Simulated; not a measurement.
**ThSb (rocksalt): zero-pressure volume and bulk modulus with PBE + D4**

Aim: take the cell of ThSb (rocksalt) to zero pressure with PBE + D4, then fit an equation of state.

Computed with an electronic-structure code (DFT PBE + D4, scalar-relativistic, plane waves, PAW, unless a step's input says otherwise).

2 further runs of the same task are left out: 1 for a known fault of the program, 1 that didn't finish.

## (1) The system as given

It takes space group Fm-3m (No. 225, cubic). The conventional cell has a = 6.318 Å, b = 6.318 Å, c = 6.318 Å, α = 90.00°, β = 90.00°, γ = 90.00°. Th (site symmetry m-3m) is surrounded by 6 Sb at 3.16 Å. Sb (site symmetry m-3m) is surrounded by 6 Th at 3.16 Å.

Coordinates:

```cif
data_structure
_symmetry_space_group_name_H-M 'Fm-3m'
_symmetry_Int_Tables_number 225
_cell_length_a 6.3180
_cell_length_b 6.3180
_cell_length_c 6.3180
_cell_angle_alpha 90.000
_cell_angle_beta 90.000
_cell_angle_gamma 90.000
_cell_volume 252.20
loop_
_atom_site_label
_atom_site_type_symbol
_atom_site_symmetry_multiplicity
_atom_site_Wyckoff_symbol
_atom_site_fract_x
_atom_site_fract_y
_atom_site_fract_z
_atom_site_occupancy
Th1 Th 4 b 0.50000 0.00000 0.00000 1
Sb1 Sb 4 a 0.00000 0.00000 0.00000 1
```

An earlier run on this cell at PBE gave 2.12 GPa at 31.525 Å³/atom (6×6×6 mesh), metallic.

## (2) At the given cell

Contents of input.yaml:

```yaml
crystal:
  lattice:
    - [0.0, 3.158998374, 3.158998374]
    - [3.158998374, 0.0, 3.158998374]
    - [3.158998374, 3.158998374, 0.0]
  atoms:
    - { symbol: Th, position: [0.5, 0.5, 0.5] }
    - { symbol: Sb, position: [0.0, 0.0, 0.0] }
basis:
  ecutwfc: 420
  ecutrho_ratio: 4
kpoints:
  mp_grid: { grid: [6, 6, 6] }
hamiltonian:
  xc: pbe
  dispersion: d4
scf:
  occupations: { method: gaussian, width: 0.05 }
output:
  forces: true
  stress: true
  eigenvalues: true
```

Command:

```sh
$ dft run input.yaml --threads 4 --pin off --max-ram 6144MiB --backend cpu --events-out ev --progress --plain --runs-dir out
```

The log of the run, cut to the lines that bear on the results:

```text
Warning: RAYON_NUM_THREADS=4 ignored (pool sized by the plan → 4); use --threads N
[...]
Pseudopotentials: kind: paw
Pseudopotential: Th, paw, valence charge 12, recommended cutoff 420 eV (normal), Th.paw
Pseudopotential: Sb, paw, valence charge 15, recommended cutoff 420 eV (normal), Sb.paw
Functional definition: PBE
[...]
Crystal: 2 atoms, lattice volume = 63.049 Å³
Basis set: ecut = 420 eV, 1243 PW (Γ), exchange–correlation on 60×60×60 points (8 copies of the dense FFT grid, shifted against one another)
Bands: 18, of which v1, the nominal top of the filled ones, is band 14 counted from 1 (13 counted from 0)
Symmetry: 48 space group operations
Space group: Fm-3m (ITA 225), of the structure as read, at distance tolerance 4.0e-5 Å
k-points: 16 of 216
[...]
SCF iter   1: F=—  HF=-19721.056615 eV  |F-HF|=—  |Δ(HF+E_count)|=         —  Δρ=1.19e-3  dr2=9.31e-4  ethr=1.77e-3  ⟨swp⟩=5.7  Hψ=1286  notcnv=0
[...]
SCF iter   7: F=-19721.055294 eV  HF=-19721.055294 eV  |F-HF|=3.89e-8  |Δ(HF+E_count)|=   1.08e-7  Δρ=8.95e-6  dr2=3.42e-8  ethr=3.70e-10  ⟨swp⟩=5.2  Hψ=1067  notcnv=0
[...]
SCF converged after 7 iterations
Free energy (F): -19721.055294 eV
[...]
E sigma→0 (E₀):  -19721.054833 eV
Entropy (-TS):   -0.000923 eV (-0.461 meV/atom)
Fermi energy:    13.019502 eV
[...]
--- Forces (eV/Å), atoms counted from 1 ---
  atom   1  Th     0.00000000    -0.00000000    -0.00000000
  atom   2  Sb    -0.00000000     0.00000000    -0.00000000
[...]
--- Stress (GPa, compression-positive) ---
       -0.599458      -0.000000      -0.000000
        0.000000      -0.599458       0.000000
       -0.000000      -0.000000      -0.599458
  P = ⅓ Tr σ = -0.5995 GPa (-5.995 kbar)
--- Band table (eV; the first three rows and the last of 16) ---
  k-point 0: bands = ["-27.1759", "-15.6073", "-15.6073", "-15.5615", "-15.5615", "-15.5615", "-4.9918", "-4.9918", "-4.9918", "2.5555", "11.8260", "11.8260", "11.8260", "13.0019", "13.0019", "13.0019", "13.9216", "13.9216"]
[...]
```

Run time: 0.55 s. Hardware: 4 threads of Arm Neoverse V2, shared host; peak memory 0.35 GiB.

In short: volume 31.525 Å³/atom, pressure -0.60 GPa, no gap.

## (3) Stepping to 31.398 Å³/atom

input.yaml, as its differences from that of step 2:

```diff
@@ -2,5 +2,5 @@
   lattice:
-    - [0.0, 3.158998374, 3.158998374]
-    - [3.158998374, 0.0, 3.158998374]
-    - [3.158998374, 3.158998374, 0.0]
+    - [0.0, 3.1547807477, 3.1547807477]
+    - [3.1547807477, 0.0, 3.1547807477]
+    - [3.1547807477, 3.1547807477, 0.0]
   atoms:
```

Command:

```sh
$ dft run input.yaml --threads 4 --pin off --max-ram 6144MiB --backend cpu --events-out ev --progress --plain --runs-dir out
```

The log of the run, cut to the lines that bear on the results:

```text
Warning: RAYON_NUM_THREADS=4 ignored (pool sized by the plan → 4); use --threads N
[...]
Pseudopotentials: kind: paw
Pseudopotential: Th, paw, valence charge 12, recommended cutoff 420 eV (normal), Th.paw
Pseudopotential: Sb, paw, valence charge 15, recommended cutoff 420 eV (normal), Sb.paw
Functional definition: PBE
[...]
Crystal: 2 atoms, lattice volume = 62.797 Å³
Basis set: ecut = 420 eV, 1243 PW (Γ), exchange–correlation on 60×60×60 points (8 copies of the dense FFT grid, shifted against one another)
Bands: 18, of which v1, the nominal top of the filled ones, is band 14 counted from 1 (13 counted from 0)
Symmetry: 48 space group operations
Space group: Fm-3m (ITA 225), of the structure as read, at distance tolerance 4.0e-5 Å
k-points: 16 of 216
[...]
SCF iter   1: F=—  HF=-19721.057272 eV  |F-HF|=—  |Δ(HF+E_count)|=         —  Δρ=1.19e-3  dr2=9.54e-4  ethr=1.77e-3  ⟨swp⟩=5.5  Hψ=1285  notcnv=0
[...]
SCF iter   7: F=-19721.055957 eV  HF=-19721.055957 eV  |F-HF|=4.22e-8  |Δ(HF+E_count)|=   1.16e-7  Δρ=9.36e-6  dr2=3.72e-8  ethr=3.70e-10  ⟨swp⟩=5.3  Hψ=1088  notcnv=0
[...]
SCF converged after 7 iterations
Free energy (F): -19721.055957 eV
[...]
E sigma→0 (E₀):  -19721.055494 eV
Entropy (-TS):   -0.000925 eV (-0.463 meV/atom)
Fermi energy:    13.077468 eV
[...]
--- Forces (eV/Å), atoms counted from 1 ---
  atom   1  Th     0.00000000    -0.00000000     0.00000000
  atom   2  Sb    -0.00000000     0.00000000     0.00000000
[...]
--- Stress (GPa, compression-positive) ---
       -0.260142      -0.000000       0.000000
       -0.000000      -0.260142       0.000000
       -0.000000      -0.000000      -0.260142
  P = ⅓ Tr σ = -0.2601 GPa (-2.601 kbar)
--- Band table (eV; the first three rows and the last of 16) ---
  k-point 0: bands = ["-27.1025", "-15.5485", "-15.5485", "-15.5021", "-15.5021", "-15.5021", "-4.9206", "-4.9206", "-4.9206", "2.6019", "11.8855", "11.8855", "11.8855", "13.0596", "13.0596", "13.0596", "13.9853", "13.9867"]
[...]
```

Wall time 0.54 s (4 threads of Arm Neoverse V2, shared host); peak memory 0.34 GiB.

This gives: volume 31.398 Å³/atom, pressure -0.26 GPa, metallic.

## (4) Stepping to 31.304 Å³/atom

input.yaml, as its differences from that of step 3:

```diff
@@ -2,5 +2,5 @@
   lattice:
-    - [0.0, 3.1547807477, 3.1547807477]
-    - [3.1547807477, 0.0, 3.1547807477]
-    - [3.1547807477, 3.1547807477, 0.0]
+    - [0.0, 3.1516017089, 3.1516017089]
+    - [3.1516017089, 0.0, 3.1516017089]
+    - [3.1516017089, 3.1516017089, 0.0]
   atoms:
```

Command:

```sh
$ dft run input.yaml --threads 4 --pin off --max-ram 6144MiB --backend cpu --events-out ev --progress --plain --runs-dir out
```

The log of the run, cut to the lines that bear on the results:

```text
Warning: RAYON_NUM_THREADS=4 ignored (pool sized by the plan → 4); use --threads N
[...]
Pseudopotentials: kind: paw
Pseudopotential: Th, paw, valence charge 12, recommended cutoff 420 eV (normal), Th.paw
Pseudopotential: Sb, paw, valence charge 15, recommended cutoff 420 eV (normal), Sb.paw
Functional definition: PBE
[...]
Crystal: 2 atoms, lattice volume = 62.607 Å³
Basis set: ecut = 420 eV, 1243 PW (Γ), exchange–correlation on 60×60×60 points (8 copies of the dense FFT grid, shifted against one another)
Bands: 18, of which v1, the nominal top of the filled ones, is band 14 counted from 1 (13 counted from 0)
Symmetry: 48 space group operations
Space group: Fm-3m (ITA 225), of the structure as read, at distance tolerance 4.0e-5 Å
k-points: 16 of 216
[...]
SCF iter   1: F=—  HF=-19721.057568 eV  |F-HF|=—  |Δ(HF+E_count)|=         —  Δρ=1.21e-3  dr2=9.66e-4  ethr=1.77e-3  ⟨swp⟩=5.4  Hψ=1277  notcnv=0
[...]
SCF iter   6: F=-19721.056110 eV  HF=-19721.056110 eV  |F-HF|=9.07e-8  |Δ(HF+E_count)|=   4.75e-7  Δρ=1.45e-5  dr2=8.86e-8  ethr=3.70e-10  ⟨swp⟩=4.9  Hψ=1427  notcnv=0
[...]
SCF converged after 6 iterations
Free energy (F): -19721.056110 eV
[...]
E sigma→0 (E₀):  -19721.055646 eV
Entropy (-TS):   -0.000927 eV (-0.463 meV/atom)
Fermi energy:    13.121312 eV
[...]
--- Forces (eV/Å), atoms counted from 1 ---
  atom   1  Th     0.00000000    -0.00000000     0.00000000
  atom   2  Sb    -0.00000000    -0.00000000     0.00000000
[...]
--- Stress (GPa, compression-positive) ---
       -0.000433       0.000000      -0.000000
       -0.000000      -0.000433      -0.000000
       -0.000000      -0.000000      -0.000433
  P = ⅓ Tr σ = -0.0004 GPa (-0.004 kbar)
--- Band table (eV; the first three rows and the last of 16) ---
  k-point 0: bands = ["-27.0471", "-15.5039", "-15.5039", "-15.4571", "-15.4571", "-15.4571", "-4.8668", "-4.8668", "-4.8668", "2.6371", "11.9305", "11.9305", "11.9305", "13.1032", "13.1032", "13.1032", "14.0334", "14.0360"]
[...]
```

It took 0.47 s on 4 threads of Arm Neoverse V2, shared host; peak memory 0.35 GiB.

This gives: volume 31.304 Å³/atom, pressure 0.00 GPa, metallic.

## (5) Volume × 0.98 of the new zero

input.yaml, as its differences from that of step 4:

```diff
@@ -2,5 +2,5 @@
   lattice:
-    - [0.0, 3.1516017089, 3.1516017089]
-    - [3.1516017089, 0.0, 3.1516017089]
-    - [3.1516017089, 3.1516017089, 0.0]
+    - [0.0, 3.1304493822, 3.1304493822]
+    - [3.1304493822, 0.0, 3.1304493822]
+    - [3.1304493822, 3.1304493822, 0.0]
   atoms:
```

Command:

```sh
$ dft run input.yaml --threads 4 --pin off --max-ram 6144MiB --backend cpu --events-out ev --progress --plain --runs-dir out
```

The log of the run, cut to the lines that bear on the results:

```text
Warning: RAYON_NUM_THREADS=4 ignored (pool sized by the plan → 4); use --threads N
[...]
Pseudopotentials: kind: paw
Pseudopotential: Th, paw, valence charge 12, recommended cutoff 420 eV (normal), Th.paw
Pseudopotential: Sb, paw, valence charge 15, recommended cutoff 420 eV (normal), Sb.paw
Functional definition: PBE
[...]
Crystal: 2 atoms, lattice volume = 61.355 Å³
Basis set: ecut = 420 eV, 1243 PW (Γ), exchange–correlation on 60×60×60 points (8 copies of the dense FFT grid, shifted against one another)
Bands: 18, of which v1, the nominal top of the filled ones, is band 14 counted from 1 (13 counted from 0)
Symmetry: 48 space group operations
Space group: Fm-3m (ITA 225), of the structure as read, at distance tolerance 3.9e-5 Å
k-points: 16 of 216
[...]
SCF iter   1: F=—  HF=-19721.050287 eV  |F-HF|=—  |Δ(HF+E_count)|=         —  Δρ=1.23e-3  dr2=1.05e-3  ethr=1.77e-3  ⟨swp⟩=5.6  Hψ=1289  notcnv=0
[...]
SCF iter   8: F=-19721.049119 eV  HF=-19721.049119 eV  |F-HF|=8.55e-9  |Δ(HF+E_count)|=   6.46e-8  Δρ=4.58e-6  dr2=7.49e-9  ethr=3.70e-10  ⟨swp⟩=5.7  Hψ=973  notcnv=0
[...]
SCF converged after 8 iterations
Free energy (F): -19721.049119 eV
[...]
E sigma→0 (E₀):  -19721.048649 eV
Entropy (-TS):   -0.000940 eV (-0.470 meV/atom)
Fermi energy:    13.417044 eV
[...]
--- Forces (eV/Å), atoms counted from 1 ---
  atom   1  Th     0.00000000    -0.00000000     0.00000000
  atom   2  Sb    -0.00000000     0.00000000    -0.00000000
[...]
--- Stress (GPa, compression-positive) ---
        1.825556      -0.000000      -0.000000
        0.000000       1.825556      -0.000000
        0.000000       0.000000       1.825556
  P = ⅓ Tr σ = 1.8256 GPa (18.256 kbar)
--- Band table (eV; the first three rows and the last of 16) ---
  k-point 0: bands = ["-26.6728", "-15.2048", "-15.2048", "-15.1554", "-15.1554", "-15.1554", "-4.5040", "-4.5040", "-4.5040", "2.8747", "12.2347", "12.2347", "12.2347", "13.3978", "13.3978", "13.3978", "14.3572", "14.3689"]
[...]
```

It took 0.51 s on 4 threads of Arm Neoverse V2, shared host; peak memory 0.35 GiB.

This gives: volume 30.678 Å³/atom, pressure 1.83 GPa, no gap.

## (6) Volume × 1.02 of the new zero

input.yaml, as its differences from that of step 5:

```diff
@@ -2,5 +2,5 @@
   lattice:
-    - [0.0, 3.1304493822, 3.1304493822]
-    - [3.1304493822, 0.0, 3.1304493822]
-    - [3.1304493822, 3.1304493822, 0.0]
+    - [0.0, 3.1724738517, 3.1724738517]
+    - [3.1724738517, 0.0, 3.1724738517]
+    - [3.1724738517, 3.1724738517, 0.0]
   atoms:
```

Command:

```sh
$ dft run input.yaml --threads 4 --pin off --max-ram 6144MiB --backend cpu --events-out ev --progress --plain --runs-dir out
```

The log of the run, cut to the lines that bear on the results:

```text
Warning: RAYON_NUM_THREADS=4 ignored (pool sized by the plan → 4); use --threads N
[...]
Pseudopotentials: kind: paw
Pseudopotential: Th, paw, valence charge 12, recommended cutoff 420 eV (normal), Th.paw
Pseudopotential: Sb, paw, valence charge 15, recommended cutoff 420 eV (normal), Sb.paw
Functional definition: PBE
[...]
Crystal: 2 atoms, lattice volume = 63.859 Å³
Basis set: ecut = 420 eV, 1243 PW (Γ), exchange–correlation on 60×60×60 points (8 copies of the dense FFT grid, shifted against one another)
Bands: 18, of which v1, the nominal top of the filled ones, is band 14 counted from 1 (13 counted from 0)
Symmetry: 48 space group operations
Space group: Fm-3m (ITA 225), of the structure as read, at distance tolerance 4.0e-5 Å
k-points: 16 of 216
[...]
SCF iter   1: F=—  HF=-19721.050951 eV  |F-HF|=—  |Δ(HF+E_count)|=         —  Δρ=1.18e-3  dr2=8.66e-4  ethr=1.77e-3  ⟨swp⟩=5.6  Hψ=1280  notcnv=0
[...]
the search or the solves at the SCF's close seem to have found levels that the self-consistency loop had missed (the run counts 1). By its estimate they hold under 1e-12 electrons; where the run keeps them, the occupations were computed again with them
[...]
SCF converged after 6 iterations
Free energy (F): -19721.049588 eV
[...]
E sigma→0 (E₀):  -19721.049130 eV
Entropy (-TS):   -0.000916 eV (-0.458 meV/atom)
Fermi energy:    12.836024 eV
[...]
--- Forces (eV/Å), atoms counted from 1 ---
  atom   1  Th     0.00000000    -0.00000000     0.00000000
  atom   2  Sb    -0.00000000    -0.00000000    -0.00000000
[...]
--- Stress (GPa, compression-positive) ---
       -1.638513       0.000000      -0.000000
        0.000000      -1.638513      -0.000000
       -0.000000       0.000000      -1.638513
  P = ⅓ Tr σ = -1.6385 GPa (-16.385 kbar)
--- Band table (eV; the first three rows and the last of 16) ---
  k-point 0: bands = ["-27.4083", "-15.7933", "-15.7933", "-15.7491", "-15.7491", "-15.7491", "-5.2172", "-5.2172", "-5.2172", "2.4090", "11.6377", "11.6377", "11.6377", "12.8192", "12.8192", "12.8192", "13.7156", "13.7156"]
[...]
```

Wall time 0.63 s (4 threads of Arm Neoverse V2, shared host); peak memory 0.35 GiB.

In short: volume 31.930 Å³/atom, pressure -1.64 GPa, metallic.

## (7) Volume × 0.96 of the new zero

input.yaml, as its differences from that of step 6:

```diff
@@ -2,5 +2,5 @@
   lattice:
-    - [0.0, 3.1724738517, 3.1724738517]
-    - [3.1724738517, 0.0, 3.1724738517]
-    - [3.1724738517, 3.1724738517, 0.0]
+    - [0.0, 3.1090072752, 3.1090072752]
+    - [3.1090072752, 0.0, 3.1090072752]
+    - [3.1090072752, 3.1090072752, 0.0]
   atoms:
```

Command:

```sh
$ dft run input.yaml --threads 4 --pin off --max-ram 6144MiB --backend cpu --events-out ev --progress --plain --runs-dir out
```

The log of the run, cut to the lines that bear on the results:

```text
Warning: RAYON_NUM_THREADS=4 ignored (pool sized by the plan → 4); use --threads N
[...]
Pseudopotentials: kind: paw
Pseudopotential: Th, paw, valence charge 12, recommended cutoff 420 eV (normal), Th.paw
Pseudopotential: Sb, paw, valence charge 15, recommended cutoff 420 eV (normal), Sb.paw
Functional definition: PBE
[...]
Crystal: 2 atoms, lattice volume = 60.103 Å³
Basis set: ecut = 420 eV, 1211 PW (Γ), exchange–correlation on 60×60×60 points (8 copies of the dense FFT grid, shifted against one another)
Bands: 18, of which v1, the nominal top of the filled ones, is band 14 counted from 1 (13 counted from 0)
Symmetry: 48 space group operations
Space group: Fm-3m (ITA 225), of the structure as read, at distance tolerance 3.9e-5 Å
k-points: 16 of 216
[...]
SCF iter   1: F=—  HF=-19721.028428 eV  |F-HF|=—  |Δ(HF+E_count)|=         —  Δρ=1.28e-3  dr2=1.12e-3  ethr=1.77e-3  ⟨swp⟩=5.7  Hψ=1288  notcnv=0
[...]
SCF iter   8: F=-19721.027032 eV  HF=-19721.027032 eV  |F-HF|=1.06e-8  |Δ(HF+E_count)|=   7.80e-8  Δρ=5.17e-6  dr2=9.39e-9  ethr=3.70e-10  ⟨swp⟩=5.9  Hψ=982  notcnv=0
[...]
SCF converged after 8 iterations
Free energy (F): -19721.027032 eV
[...]
E sigma→0 (E₀):  -19721.026553 eV
Entropy (-TS):   -0.000958 eV (-0.479 meV/atom)
Fermi energy:    13.723851 eV
[...]
--- Forces (eV/Å), atoms counted from 1 ---
  atom   1  Th     0.00000000    -0.00000000     0.00000000
  atom   2  Sb    -0.00000000    -0.00000000    -0.00000000
[...]
--- Stress (GPa, compression-positive) ---
        3.860691       0.000000       0.000000
        0.000000       3.860691       0.000000
        0.000000       0.000000       3.860691
  P = ⅓ Tr σ = 3.8607 GPa (38.607 kbar)
--- Band table (eV; the first three rows and the last of 16) ---
  k-point 0: bands = ["-26.2851", "-14.8946", "-14.8946", "-14.8424", "-14.8424", "-14.8424", "-4.1282", "-4.1282", "-4.1282", "3.1225", "12.5510", "12.5510", "12.5510", "13.7034", "13.7034", "13.7034", "14.6912", "14.7150"]
[...]
```

Run time: 0.47 s. Hardware: 4 threads of Arm Neoverse V2, shared host; peak memory 0.34 GiB.

Read off: volume 30.051 Å³/atom, pressure 3.86 GPa, a metal on this mesh.

## (8) Volume × 1.04 of the new zero

input.yaml, as its differences from that of step 7:

```diff
@@ -2,5 +2,5 @@
   lattice:
-    - [0.0, 3.1090072752, 3.1090072752]
-    - [3.1090072752, 0.0, 3.1090072752]
-    - [3.1090072752, 3.1090072752, 0.0]
+    - [0.0, 3.1930749085, 3.1930749085]
+    - [3.1930749085, 0.0, 3.1930749085]
+    - [3.1930749085, 3.1930749085, 0.0]
   atoms:
```

Command:

```sh
$ dft run input.yaml --threads 4 --pin off --max-ram 6144MiB --backend cpu --events-out ev --progress --plain --runs-dir out
```

The log of the run, cut to the lines that bear on the results:

```text
Warning: RAYON_NUM_THREADS=4 ignored (pool sized by the plan → 4); use --threads N
[...]
Pseudopotentials: kind: paw
Pseudopotential: Th, paw, valence charge 12, recommended cutoff 420 eV (normal), Th.paw
Pseudopotential: Sb, paw, valence charge 15, recommended cutoff 420 eV (normal), Sb.paw
Functional definition: PBE
[...]
Crystal: 2 atoms, lattice volume = 65.111 Å³
Basis set: ecut = 420 eV, 1243 PW (Γ), exchange–correlation on 64×64×64 points (8 copies of the dense FFT grid, shifted against one another)
Bands: 18, of which v1, the nominal top of the filled ones, is band 14 counted from 1 (13 counted from 0)
Symmetry: 48 space group operations
Space group: Fm-3m (ITA 225), of the structure as read, at distance tolerance 4.0e-5 Å
k-points: 16 of 216
[...]
SCF iter   1: F=—  HF=-19721.032351 eV  |F-HF|=—  |Δ(HF+E_count)|=         —  Δρ=1.18e-3  dr2=8.10e-4  ethr=1.77e-3  ⟨swp⟩=5.7  Hψ=1295  notcnv=0
[...]
SCF iter   6: F=-19721.030934 eV  HF=-19721.030934 eV  |F-HF|=2.60e-8  |Δ(HF+E_count)|=   6.13e-7  Δρ=8.51e-6  dr2=3.22e-8  ethr=3.70e-10  ⟨swp⟩=4.8  Hψ=1381  notcnv=0
[...]
SCF converged after 6 iterations
Free energy (F): -19721.030934 eV
[...]
E sigma→0 (E₀):  -19721.030481 eV
Entropy (-TS):   -0.000907 eV (-0.453 meV/atom)
Fermi energy:    12.560570 eV
[...]
--- Forces (eV/Å), atoms counted from 1 ---
  atom   1  Th     0.00000000    -0.00000000    -0.00000000
  atom   2  Sb    -0.00000000     0.00000000    -0.00000000
[...]
--- Stress (GPa, compression-positive) ---
       -3.108126       0.000000       0.000000
       -0.000000      -3.108126       0.000000
        0.000000       0.000000      -3.108126
  P = ⅓ Tr σ = -3.1081 GPa (-31.081 kbar)
--- Band table (eV; the first three rows and the last of 16) ---
  k-point 0: bands = ["-27.7571", "-16.0734", "-16.0734", "-16.0314", "-16.0314", "-16.0314", "-5.5557", "-5.5557", "-5.5557", "2.1897", "11.3557", "11.3557", "11.3557", "12.5452", "12.5452", "12.5452", "13.4069", "13.4069"]
[...]
```

It took 0.52 s on 4 threads of Arm Neoverse V2, shared host; peak memory 0.34 GiB.

In short: volume 32.556 Å³/atom, pressure -3.11 GPa, a metal on this mesh.

## (9) Energy and pressure against volume

Energies have the smearing extrapolated to zero and count from the lowest point.

| volume (Å³/atom) | energy (meV/atom) | pressure (GPa) |
| --- | --- | --- |
| 30.051 | 14.55 | 3.86 |
| 30.678 | 3.50 | 1.83 |
| 31.304 | 0.00 | 0.00 |
| 31.930 | 3.26 | -1.64 |
| 32.556 | 12.58 | -3.11 |

volume (Å³/atom), energy (meV/atom) and a bar:
```
    30.05       14.5 ##############################
    30.68        3.5 #######
    31.30        0.0 
    31.93        3.3 #######
    32.56       12.6 ##########################
```

## (10) Summary of results

```
         quantity           value
               V0  31.303 Å³/atom
               B0          86 GPa
  gap on the mesh    none (metal)
dispersion energy   -549 meV/atom
      time in all           3.7 s
```

What this shows: PBE + D4 puts the minimum at 31.30 Å³/atom, -0.7 % from the cell given, which stood at 2.1 GPa under PBE, with a bulk modulus of 86 GPa. Spin–orbit coupling is left out, though the cell holds Th; in elements this heavy it can shift levels and gaps by tenths of an eV.
